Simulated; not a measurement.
**HgSe: a single point and what it writes**

One self-consistent run on HgSe (a database entry, slightly rescaled), nothing relaxed, to see whether it is a metal or has a gap, how the charge is shared and how far the cell is from equilibrium.

Program: an electronic-structure code. Level of theory: DFT, PBEsol, no spin polarisation, plane waves, PAW. These are calculated values, not measurements.

## Step 1: The system as given

The structure is cubic, space group F-43m (No. 216). The conventional cell has a = 6.041 Å, b = 6.041 Å, c = 6.041 Å, α = 90.00°, β = 90.00°, γ = 90.00°. Hg (site symmetry -43m) is surrounded by 4 Se at 2.62 Å. Around Se (site symmetry -43m) lie 4 Hg at 2.62 Å.

As a file:

```
CELL_PARAMETERS angstrom
0.00000 3.02054 3.02054
3.02054 0.00000 3.02054
3.02054 3.02054 0.00000
ATOMIC_POSITIONS crystal
Hg 0.00000 0.00000 0.00000
Se 0.25000 0.25000 0.25000
```

The run starts from a saved solution of this cell (checkpoint.read), perhaps found on another mesh.

## Step 2: Self-consistent run

Contents of input.yaml:

```yaml
crystal:
  lattice:
    - [0.0, 3.020541, 3.020541]
    - [3.020541, 0.0, 3.020541]
    - [3.020541, 3.020541, 0.0]
  atoms:
    - { symbol: Hg, position: [0.0, 0.0, 0.0] }
    - { symbol: Se, position: [0.25, 0.25, 0.25] }
  symmetry: { tolerance: 0.0003 }
kpoints:
  mp_grid: { grid: [10, 10, 10], shift: [0, 0, 0] }
  band_path:
    path:
      - [-0.375, 0.0, 0.375]
      - [0.0, 0.0, 0.0]
      - [0.0, 0.0, 0.5]
      - [-0.5, -0.25, 0.25]
      - [-0.5, -0.5, 0.0]
    npoints: 13
magnetization:
  spin_polarized: false
scf:
  occupations: { method: fermi_dirac, width: 0.0516 }
  lower_state_search: "off"
  max_iter: 200
hamiltonian:
  pseudopotentials: { kind: paw }
  xc: pbesol
basis:
  ecutwfc: 420
  fft_grid_basis: typed
output:
  forces: true
  stress: true
  eigenvalues: true
  bader: true
  populations: true
  elf: true
  write_potential: true
  volumetric_format: npy
  dos:
    e_range: [-12, 8]
    de: 0.05
    projected: { site_lists: { Hg: [Hg], Se: [Se] } }
checkpoint:
  read: saved_state
```

**Question.** What will these runs give? Wanted: largest force; pressure; character; Bader charges.

As calculated:

```
                                      quantity                                         value
                                 largest force                                    0.000 eV/Å
                                      pressure                                       2.6 GPa
formation energy (elements from separate runs)                                 -0.20 eV/atom
                                     character  not settled: levels touch at the Fermi level
                                 Bader charges                          Hg +0.32, Se -0.32 e
```

What this shows: Counted by bands, filled and empty levels lie 0.00 eV apart on this mesh, so the states at the Fermi level come from bands that touch or from narrow, localised levels; whether the cell conducts is not settled here. Against the elements' reference phases (alpha-Hg (rhombohedral), Se trigonal (grey) selenium; separate runs with the same functional) the formation energy is -0.20 eV per atom, so it is bound against them, though other compounds may compete. Hg loses most charge (+0.32 e on average) and Se gains most (-0.32 e). At 2.6 GPa the cell is compressed and would expand.

A measured gap of HgSe is -0.24 eV (0 K; a printed reference work, data compilation); the calculated 0.00 eV misses it by +0.24 eV. The calculation is for zero temperature, without spin-orbit coupling, at a pressure of 2.6 GPa, and reads a Kohn-Sham gap on the points sampled.

**Sources of the measured values.**

All values are compiled ones for bulk crystals, except where a film is named. HgSe is known to depart from stoichiometry and is normally n-type through native defects, so the electron concentration varies from sample to sample.

The cubic lattice constant at room temperature is given as 6.0853 ± 0.0005 Å [1] and as 6.084 Å [3]; 6.084 Å also appears in [2]. Thermal expansion and zero-point motion make the room-temperature cell larger than a static one, but only slightly, by roughly 0.01 Å at most, since HgSe expands little. The Hg–Se bond length is 2.63 Å [4], as the cell edge requires. The density is 8.25 g/cm³ [8], also in keeping with the cell, and the specific heat cp at room temperature is 0.18 J/(g K) [8], close to the classical limit.

At 295 K the reflectivity of bulk material peaks at 2.82 eV (E₁) and 3.13 eV (E₁+Δ₁) [10]. In the absorption of a thin film the same two transitions peak at 2.87 and 3.20 eV [10]. The splittings are 0.31 and 0.33 eV. They come from spin-orbit coupling, so a calculation without it has a single E₁ transition to set against each pair. These are peak positions in spectra, and reflectivity and absorption peaks need not coincide.

Core levels measured by XPS with Al Kα radiation, on a scale that puts the calibrant line at 283.8 eV, are Se 3d₅/₂ 53.26, 3d₃/₂ 54.00, 3p₃/₂ 159.59, 3p₁/₂ 165.40 and 3s 228.46 eV [11]. The spin-orbit splittings, 0.74 eV for 3d and 5.81 eV for 3p, do not depend on that choice of reference.

The electron effective mass is 0.019 m₀ at 95 K and 0.05 m₀ at room temperature [9]. The conduction band is strongly nonparabolic, so the mass depends on electron concentration, and neither value is a fine test of the curvature at the band edge.

HgSe is a semimetal with inverted bands, and its negative "gap" is the separation Γ₆ − Γ₈. The values are −0.24 eV at 0 K [6], −0.10 eV at room temperature, an old value [7], and −0.061 eV [5]. Warming makes this separation less negative, so the 0 K value is the better one to set beside a static calculation.

The high-temperature Grüneisen parameter derived from thermal expansion, 0.17 [12], is unusually low and comes from an older compilation, so it should be used with caution.

Sources

[1] a printed reference work, on crystal structures and unit cells of minerals
[2] a printed reference work, on semiconductor and metal property tables, Fermi-Dirac integrals
[3] a printed reference work, on general properties of tetrahedral semiconductors
[4] a printed reference work, on covalent radii and interatomic distances in crystals
[5] a printed reference work, on physical parameters of semiconductors and physical constants
[6] a printed reference work, on band gaps and effective masses of semiconductors
[7] a printed reference work, on superconductor critical fields and semiconductor general properties
[8] a printed reference work, on thermal and physical properties of solid materials
[9] a printed reference work, on surface electrical properties of mercury chalcogenide semiconductors
[10] a printed reference work, on optical absorption and reflectance of semiconductors
[11] a printed reference work, on core-level binding energies of selenium and silicon compounds
[12] a printed reference work, on thermal conductivity of diamond-like nonmetallic crystals

A printed reference work, data compilation reports, for a bulk crystal of HgSe at 0 K: band gap -0.24 eV.

The run behind this (2 atoms in its input) took 24 s of wall time on one thread (processor not recorded). The program was a development build.
